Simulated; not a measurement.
Method: DFT PBE, scalar-relativistic, plane waves, PAW. Settings: cutoff 420 eV, Γ-centred meshes spaced at most about 0.3 Å⁻¹, and about 0.25 Å⁻¹ or finer for metals (2π included), Gaussian smearing. No spin polarisation in the final relaxations.

Temperature and zero-point effects are left out.

Compare these two cells of Al₃Cu₂, each relaxed at this level.

A.

```xyz
5
Lattice="3.2563 0.0000 0.0000 0.0000 3.2563 0.0000 0.0000 0.0000 7.7112" Properties=species:S:1:pos:R:3 pbc="T T T"
Al    0.0000    0.0000    2.4579
Al    0.0000    0.0000    5.2533
Al    1.6282    1.6282    0.0000
Cu    0.0000    0.0000    0.0000
Cu    1.6282    1.6282    3.8556
```

B.

```xyz
5
Lattice="4.7828 0.0000 0.0000 -2.3914 4.1420 0.0000 0.0000 0.0000 3.9667" Properties=species:S:1:pos:R:3 pbc="T T T"
Al    0.7794    1.3500    0.0000
Al    3.2239    0.0000    0.0000
Al   -1.6120    2.7920    0.0000
Cu    0.0000    2.7613    1.9833
Cu    2.3914    1.3807    1.9833
```

Task: Which form is favoured at zero pressure, and by what margin per atom?

Result: B is lower, by 149 meV/atom. A has space group P4/mmm (No. 123), 16.4 Å³/atom and no gap on its mesh; B has space group P-62m (No. 189), 15.7 Å³/atom and no gap. Counting all near atoms (those within 1.25 times the shortest distance at each site; a plus sign parts nearer from farther groups; a slash parts the counts of unlike sites), A has Al 4/6, Cu 6/8+4 and B has Al 10, Cu 9. The denser one is the lower, and pressure would at first widen the difference. In A, Al on a site of symmetry 4mm has 1 Cu at 2.46 Å, 4 Cu at 2.69 Å and 1 Al at 2.80 Å; Al on a site of symmetry 4/mmm is surrounded by 4 Cu at 2.30 Å; Cu on its first site has 4 Al at 2.30 Å and 2 Al at 2.46 Å; 1 more site not described. In B, around Al lie 4 Cu at 2.56 Å and 6 Al at 2.70–2.79 Å; Cu is surrounded by 6 Al at 2.56 Å and 3 Cu at 2.76 Å. Both come from invented guesses. A third cell relaxed alike, in P-3m1, lies 140 meV/atom below the lower of the two.

Cells relaxed within their symmetry can be saddle points.

B is favoured probably because it spreads the bonding more evenly. In A, the flat Al–Cu square layer shares its in-plane lattice with the rest of the stack, and this squeezes its Al–Cu contacts to 2.30 Å, well short of a normal metallic contact between these elements. Other Al–Cu contacts in the same cell reach 2.69 Å, so A combines compressed bonds with loosely filled space. B has a single Al–Cu distance of 2.56 Å and nine or ten near neighbours around every atom, whereas A ranges from four around one Al site to twelve around one Cu site. That suits bonding by delocalised Al s and p and Cu s electrons, with the Cu d shell essentially full and adding little directional preference.

The ordering of A and B doesn't make B the ground state, since the P-3m1 cell lies a further 140 meV/atom down. Its symmetry would fit the vacancy-ordered CsCl-type derivative familiar from related aluminides, though the space group alone doesn't prove that structure. Whether even this cell would resist decomposition into neighbouring Al–Cu phases remains untested.

Timing: 3 of the runs behind this (PBE cell relaxation; inputs of 5 atoms) took 68 s to 1.7 min of wall time each, on one thread of Arm Neoverse V2. Launch command: `dft run input.yaml --threads 1 --pin off --max-ram 2560MiB --backend cpu --events-out ev --progress --plain --runs-dir out`. The hosts were shared, so the times are rough. The program was a development build.
